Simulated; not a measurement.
Level of theory: DFT PBE, scalar-relativistic, plane waves, PAW. All cells share a 420 eV cutoff and Γ-centred k meshes spaced at most about 0.3 Å⁻¹ (about 0.25 or finer for metals, 2π included). No spin polarisation.

All energies are static (0 K, no zero-point motion).

Compare these two cells of Hf₂ZrC₃, each relaxed at this level.

1.

Space group C2/m (No. 12). a = 5.721 Å, b = 9.906 Å, c = 5.721 Å, α = 90.00°, β = 109.49°, γ = 90.00°
```tsv
atom	site	symmetry	x	y	z
Zr	4g	2	0.5000	0.6666	0.0000
Hf	2b	2/m	0.5000	0.0000	0.0000
Hf	2c	2/m	0.0000	0.0000	0.5000
Hf	4h	2	0.5000	0.1669	0.5000
C	4i	m	0.2523	0.0000	0.2521
C	8j	1	0.2501	0.8342	0.7478
```

2.

Space group I4/mmm (No. 139). a = 3.302 Å, b = 3.302 Å, c = 14.013 Å, α = 90.00°, β = 90.00°, γ = 90.00°
```tsv
atom	site	symmetry	x	y	z
Zr	2a	4/mmm	0.0000	0.0000	0.0000
Hf	4e	4mm	0.5000	0.5000	0.1670
C	4e	4mm	0.5000	0.5000	0.3324
C	2b	4/mmm	0.5000	0.5000	0.0000
```

**Question.** Which would you expect to be lower, and how large is the difference?

**Answer.** They are level within the accuracy (under 1 meV/atom apart). Cell 1 has Zr and Hf ordered on rock salt sites, space group C2/m (No. 12), 12.7 Å³/atom and no gap on its mesh; cell 2 has Zr and Hf ordered on rock salt sites, space group I4/mmm (No. 139), 12.7 Å³/atom and no gap. In cell 1, Zr is surrounded by 6 C at 2.34–2.35 Å, 3 Zr at 3.30 Å and 9 Hf at 3.30 Å; Hf on a site of symmetry 2/m is surrounded by 6 C at 2.33 Å, 6 Zr at 3.30 Å and 6 Hf at 3.30 Å; C on a site of symmetry m is surrounded by 4 Hf at 2.33–2.34 Å and 2 Zr at 2.34 Å; 3 more sites not described. In cell 2, around Zr lie 6 C at 2.34–2.35 Å, 4 Zr at 3.30 Å and 8 Hf at 3.31 Å; Hf is surrounded by 6 C at 2.32–2.34 Å, 8 Hf at 3.30 Å and 4 Zr at 3.31 Å; C on a site of symmetry 4mm is surrounded by 5 Hf at 2.32–2.34 Å and 1 Zr at 2.35 Å; 1 more site not described. Both come from invented guesses.

For metals, differences of a few meV/atom aren't resolved. These runs have no spin–orbit coupling, which can matter for Hf. Cells relaxed within their symmetry can be saddle points.
